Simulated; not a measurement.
ScPt (CsCl-type structure)

The computed numbers are results of r²SCAN, scalar-relativistic (no spin polarisation) in a plane-wave PAW code at 500 eV, Γ-centred 10×10×10 mesh, 0.05 eV Gaussian smearing; PAW files: the program's generated set soft_2.

```xyz
2
Lattice="3.2862 0.0000 0.0000 0.0000 3.2862 0.0000 0.0000 0.0000 3.2862" Properties=species:S:1:pos:R:3 pbc="T T T"
Sc    0.0000    0.0000    0.0000
Pt    1.6431    1.6431    1.6431
```

The start was a prototype's sites filled with these elements; the Crystallography Open Database holds the compound in this structure.

The run above is the reference. The same cell was run again with other input settings; several of them aren't fit for production, so the rows show the settings' effect and aren't properties of the material.

| keys changed | outcome | ΔE (meV/atom) | P (GPa) | gap on the mesh (eV) | cell moment (μB) | largest force component (eV/Å) | SCF iterations | rough core-seconds | new warnings |
| --- | --- | --- | --- | --- | --- | --- | --- | --- | --- |
| none (reference) | converged | 0.0 | 0.0 | metal | – | 0.000 | – | – | – |
| kpoints.mp_grid.grid: [10, 10, 10] → [5, 5, 5]; scf.lower_state_search: "full" | converged | 77.0 | 1.0 | metal | – | 0.000 | 10 | 30 | – |
| scf.lower_state_search: "off"; kpoints.mp_grid.shift: [0.5, 0.5, 0.5] | converged | -17.8 | -0.3 | metal | – | 0.000 | 8 | 4 | – |
| scf.occupations.width: 0.05 → 0.005 | converged | 0.0 | 0.0 | metal | – | 0.000 | 9 | 4 | – |
| scf.mixing.preconditioner: "local_kerker" | converged | 0.0 | 0.0 | metal | – | 0.000 | 6 | 4 | – |

These changes also left energy (to 0.1 meV/atom), pressure, gap, moment and forces as in the reference: scf.eigensolver.kind: "davidson"; scf.occupations.method: "gaussian" → "fermi_dirac"; scf.occupations.width: 0.05 → 0.001.

ΔE is the energy with the smearing extrapolated to zero. It is left out where the change alters the Hamiltonian or the spin treatment. The varied runs start from atomic densities (corrected by the program's trained start where that serves), with the default search for lower states unless a row changes it.

Problem. What happens with these changes: scf.occupations.method: "gaussian" → "tetrahedron_uncorrected"; scf.occupations.width: 0.05 → null?

Solution. outcome converged, ΔE (meV/atom) 33.6, P (GPa) 0.1, gap on the mesh (eV) metal, largest force component (eV/Å) 0.000, SCF iterations 7, rough core-seconds 5, new warnings band table not solved further.

Changing scf.mixing.preconditioner only steers the path to self-consistency, so the energy stays within 0.5 meV/atom.

3 further runs (cut off, refused for memory, with changed atoms or starts, or in doubt) are left out.

Of the reference: No spin–orbit coupling, a notable omission for heavy elements.

Hardware used for the timed runs behind this: 2 threads of Arm Neoverse V2. The hosts were shared, and the program was a development build.
